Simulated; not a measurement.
**Ba started on a Si site in β-Si3N4, 42 atoms, charge −2 (first site at 0.232, 0.406, 0.417 in fractions of the cell)**

All numbers come from an electronic-structure code (PAW, plane waves, no spin–orbit coupling) at the single k point (¼, ¼, ¼) without its symmetry partners. The atoms were relaxed with PBEsol in a fixed cell; other functionals are single points on those atoms unless said otherwise. The valence top and gap of the host come from its small cell on a dense mesh, with the band extrema sought between the mesh points, lined up by the mean potential, PBEsol gap 4.19 eV, HSE06 gap 5.76 eV. The charge correction uses an assumed dielectric constant of 8.

Relaxed structure:

```xyz
42
Lattice="7.6247 0.0000 0.0000 -3.8124 6.6032 0.0000 0.0000 0.0000 8.7313" Properties=species:S:1:pos:R:3 pbc="T T T"
Si   -1.5767    5.0011    0.7571
Si   -1.7413    5.4145    3.6424
Si   -1.5773    5.0028    6.5281
Si    0.2306    2.6051    0.6593
Si    0.2319    2.6072    6.6271
Si    1.4113    5.3140    0.6599
Si    1.5384    5.9223    3.6408
Si    1.4114    5.3160    6.6246
Si    5.3694    1.3968    2.1008
Si    5.3688    1.3970    5.1822
Si    5.4178    1.4505    8.0067
Si    3.5530    3.8764    2.2050
Si    3.5535    3.8780    5.0782
Si    3.6586    3.8329    8.0070
Si    2.4035    1.1760    2.1398
Si    2.4030    1.1793    5.1441
Si    2.4221    1.0609    8.0075
Ba    0.0096    3.0601    3.6435
N     0.0013    4.3133    0.7018
N    -0.0910    5.4434    3.6375
N     0.0004    4.3160    6.5897
N     3.8421    2.1595    2.2069
N     3.8426    2.1619    5.0748
N     3.8147    2.1064    8.0038
N     2.4615    0.1096    0.7390
N     1.8174    0.5001    3.6428
N     2.4566    0.1115    6.5431
N     6.2296    2.0005    0.7143
N     6.0467    1.1873    3.6421
N     6.2329    1.9967    6.5684
N     2.8522    4.3605    0.6857
N     2.7332    4.4935    3.6419
N     2.8554    4.3683    6.5981
N     1.5496    6.3293    1.9282
N     1.5418    6.3292    5.3536
N     1.4288    6.3225    8.0080
N    -2.4499    4.5986    2.2240
N    -2.4469    4.5960    5.0593
N    -2.4018    4.5598    8.0080
N     1.3156    2.3428    1.8291
N     1.3198    2.3511    5.4574
N     0.9528    1.9631    8.0090
```

Chemical potentials μ are those of reference phases of the elements at zero temperature by the same functional (the usual solids, diamond for C, grey Sn, and the molecules H2, N2, O2, F2, Cl2, Br2 and S8).

| functional | E(defect) − E(host) − Σ nμ + q·E_VBM (eV) | monopole (eV) | alignment (eV) | formation energy at E_F = VBM (eV) | moment (μB) | wall time, shared host |
| --- | --- | --- | --- | --- | --- | --- |
| PBEsol | 11.63 | 1.33 | -0.70 | 12.26 | 0 (no spin) | 27 s on 7 threads of Neoverse-V2 (relaxation) |
| HSE06 | 13.96 | 1.33 | -0.68 | 14.61 | 0 (no spin) | 37 s on 7 threads of Neoverse-V2 |

HSE06 one-electron levels near the gap (the ten most localised at most), from the host's valence top, not corrected for the charge's images:

```csv
level (eV),spin,filling,atoms sharing it,element of the atom with most weight
-0.20,both,2.00,10.4,N
-0.12,both,2.00,9.2,N
0.10,both,2.00,11.1,N
0.58,both,2.00,4.0,N
0.79,both,2.00,5.8,N
```

All elements are taken at their own reference at once; growth conditions shift these energies, within the limits that competing phases set.

One k point and a cell of this size can leave errors of several tenths of an eV in such numbers.
